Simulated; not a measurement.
What a trial cell of In₂SbN₃ relaxes into

Method: DFT PBE, scalar-relativistic, plane waves, PAW. Cutoff 420 eV, Gaussian smearing, Γ-centred meshes. Cell and atoms relax first on a coarse mesh, the cell is then made exact in the group found at 0.06 to 0.08 Å, and last on a converged mesh; the steps can't lower the symmetry of their start. No spin polarisation.

The cell of In₂SbN₃ is invented: random cell by space group and Wyckoff sites (Amm2, No. 38). Lengths were set from tabulated atomic sizes, so they are only a guess.

```
In Sb N
1.0
     6.28459    0.00000    0.00000
     0.00000    2.81735    3.34669
     0.00000   -2.81735    3.34669
In Sb N
2 1 3
Direct
  0.76055 0.65583 0.65583
  0.23945 0.65583 0.65583
  0.00000 0.03463 0.03463
  0.50000 0.12920 0.52356
  0.50000 0.52356 0.12920
  0.00000 0.31531 0.31531
```

The zero of energy is the elements' standard structures at the same level (N₂ as a molecule); no fitted shifts are applied.

Problem. Describe the relaxed structure.

Solution. The symmetry stays Amm2 (No. 38). The volume per atom grows by 40.4 %, from 19.8 to 27.7 Å³. The shortest distance goes from 1.88 Å (Sb–N) to 1.10 Å (N–N). The end is written in a standard setting, so origin, axes and order of atoms can differ from the start's. Conventional cell: a = 12.912 Å, b = 4.922 Å, c = 5.235 Å. Around In lies 1 N at 2.40 Å; Sb has 1 N at 2.13 Å and 2 N at 2.51 Å; N on a site of symmetry m has 1 N at 1.10 Å; N on a site of symmetry mm2 is surrounded by 1 Sb at 2.13 Å, 2 In at 2.40 Å and 2 Sb at 2.51 Å.

```cif
data_structure
_symmetry_space_group_name_H-M 'Amm2'
_symmetry_Int_Tables_number 38
_cell_length_a 12.9122
_cell_length_b 4.9217
_cell_length_c 5.2350
_cell_angle_alpha 90.000
_cell_angle_beta 90.000
_cell_angle_gamma 90.000
_cell_volume 332.68
loop_
_atom_site_label
_atom_site_type_symbol
_atom_site_symmetry_multiplicity
_atom_site_Wyckoff_symbol
_atom_site_fract_x
_atom_site_fract_y
_atom_site_fract_z
_atom_site_occupancy
In1 In 4 c 0.81607 0.50000 0.14953 1
Sb1 Sb 2 a 0.00000 0.50000 0.67748 1
N1 N 4 e 0.50000 0.38807 0.62685 1
N2 N 2 a 0.00000 0.50000 0.08412 1
```

Problem. How does it come out in energy, and is it a metal?

Solution. The formation energy is +0.33 eV/atom. The gap on the 4×8×8 mesh of the 6-atom cell is 0 eV (a metal).

The separate elements lie lower, so it is unstable against them.

The last run used Gaussian smearing of 0.10 eV. Weakly bound directions are ill-defined at this level, which has no dispersion term. Spin–orbit coupling, which can matter for Sb, is left out. Symmetry constrained the relaxation, so the result can be a saddle point.

Time and hardware: 4 of the runs behind this (inputs of 6 atoms; 1 unconverged or failed) lasted 58 s to 6 min of wall time each, on one thread of Arm Neoverse V2. Launch command: `dft run input.yaml --threads 1 --pin off --max-ram 2560MiB --backend cpu --events-out ev --progress --plain --runs-dir out`. The hosts were shared, and the program was a development build.
